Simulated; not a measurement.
Be: levels along high-symmetry lines

```
CELL_PARAMETERS angstrom
2.17295 0.00000 0.00000
0.00000 2.17295 0.00000
0.00000 0.00000 2.17295
ATOMIC_POSITIONS crystal
Be 0.00000 0.00000 0.00000
```

The structure comes from a relaxation in the same program, started in the sc type, and has space group Pm-3m. Whether it is a known phase or the ground state wasn't checked.

The calculation used DFT, r2SCAN, all-electron LAPW, scalar-relativistic.

Settings: a Γ-centred 15×15×15 k mesh, Fermi–Dirac smearing of 0.05 eV, basis error target 0.5 meV/atom, no spin polarisation.

Points in fractions of the reciprocal vectors of this cell: Γ (0, 0, 0), X (0, 0.5, 0), M (0.5, 0.5, 0), R (0.5, 0.5, 0.5). The path joins them by straight lines in the order Γ–X–M–Γ–R–X–R–M; legs that retrace an earlier one aren't tabulated. Energies are in eV from the Fermi level.

Problem. Metal or insulator at this level of theory?

Solution. No gap opens: metallic or semimetallic.

Problem. Tabulate bands 1 to 4, counted from the lowest band of the run, along the path.

Solution. 
| k (1/Å) | point | band 1 | band 2 | band 3 | band 4 |
| --- | --- | --- | --- | --- | --- |
| 0.00 | Γ | -103.08 | -10.57 | 14.71 | 14.71 |
| 0.29 |  | -103.07 | -10.30 | 11.62 | 14.98 |
| 0.58 |  | -103.07 | -9.50 | 7.25 | 15.75 |
| 0.87 |  | -103.07 | -8.18 | 3.26 | 16.92 |
| 1.16 |  | -103.07 | -6.43 | -0.11 | 18.16 |
| 1.45 | X | -103.06 | -5.09 | -2.00 | 18.76 |
| 1.73 |  | -103.06 | -4.77 | -1.82 | 16.82 |
| 2.02 |  | -103.06 | -3.83 | -1.30 | 13.60 |
| 2.31 |  | -103.06 | -2.31 | -0.50 | 10.69 |
| 2.60 |  | -103.05 | -0.42 | 0.36 | 8.52 |
| 2.89 | M | -103.05 | 0.79 | 0.79 | 6.70 |
| 3.30 |  | -103.05 | -2.09 | 1.45 | 7.70 |
| 3.71 |  | -103.06 | -5.72 | 3.40 | 8.81 |
| 4.12 |  | -103.07 | -8.41 | 6.64 | 10.61 |
| 4.53 |  | -103.07 | -10.03 | 11.00 | 13.00 |
| 4.94 | Γ | -103.08 | -10.57 | 14.71 | 14.71 |
| 5.44 |  | -103.07 | -9.76 | 11.29 | 11.29 |
| 5.94 |  | -103.06 | -7.31 | 7.80 | 7.80 |
| 6.44 |  | -103.05 | -3.23 | 5.98 | 5.98 |
| 6.94 |  | -103.04 | 2.17 | 5.68 | 5.68 |
| 7.44 | R | -103.04 | 5.96 | 5.96 | 5.96 |
| 7.85 |  | -103.04 | 4.00 | 4.12 | 6.60 |
| 8.26 |  | -103.05 | 0.43 | 1.46 | 8.51 |
| 8.67 |  | -103.06 | -2.57 | -0.50 | 11.62 |
| 9.08 |  | -103.06 | -4.45 | -1.63 | 15.70 |
| 9.48 | X | -103.06 | -5.09 | -2.00 | 18.76 |
| 11.53 | R | -103.04 | 5.96 | 5.96 | 5.96 |
| 11.82 |  | -103.04 | 5.03 | 5.03 | 6.11 |
| 12.11 |  | -103.05 | 3.38 | 3.38 | 6.52 |
| 12.40 |  | -103.05 | 1.98 | 1.98 | 7.04 |
| 12.69 |  | -103.05 | 1.09 | 1.09 | 7.04 |
| 12.98 | M | -103.05 | 0.79 | 0.79 | 6.70 |

Run time: the run behind this took 2.9 s of wall time on one thread (processor not recorded). The program was a development build.
